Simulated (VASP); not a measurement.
A run of VASP 6.6.1:

The input INCAR:

```
ALGO = Fast ; DIPOL = 0.5 0.5 0.292
EDIFF = 1E-7 ; ENCUT = 520
GGA = PE ; IDIPOL = 3
ISIF = 2 ; ISMEAR = 0
LASPH = T ; LCHARG = F
LDIPOL = T ; LREAL = F
LWAVE = F ; NBANDS = 19
NELM = 100 ; PREC = Accurate
SIGMA = 0.01
```

Contents of KPOINTS:

```
k-points
0
Gamma
  12 12 1
```

POSCAR

```
ZrSe2
1.0
    3.8112988386      0.0000000000      0.0000000000
   -1.9056494193      3.3006816157      0.0000000000
    0.0000000000      0.0000000000     30.8140443112
Zr Se
1 2
Direct
    0.0000000000      0.0000000000      0.2920746108
    0.3333333333      0.6666666667      0.3427022535
    0.6666666667      0.3333333333      0.2414469682
```

Potentials or basis: VASP PAW PBE potentials, release 64 (Zr_sv, Se).

Run with:

```console
$ cat potpaw_PBE.64/Zr_sv/POTCAR potpaw_PBE.64/Se/POTCAR > POTCAR
$ mpirun -np 1 vasp_std > vasp.out
```

Hardware: 1 thread of AMD EPYC 7R13 Processor (Zen 3), on a shared host.

Task: Estimate the wall time of this run.

Result: It took 6.4 min on 1 thread of AMD EPYC 7R13 Processor (Zen 3), with other jobs on the host, peak memory 0.48 GiB. Counts: scf iterations 27, k points 19.
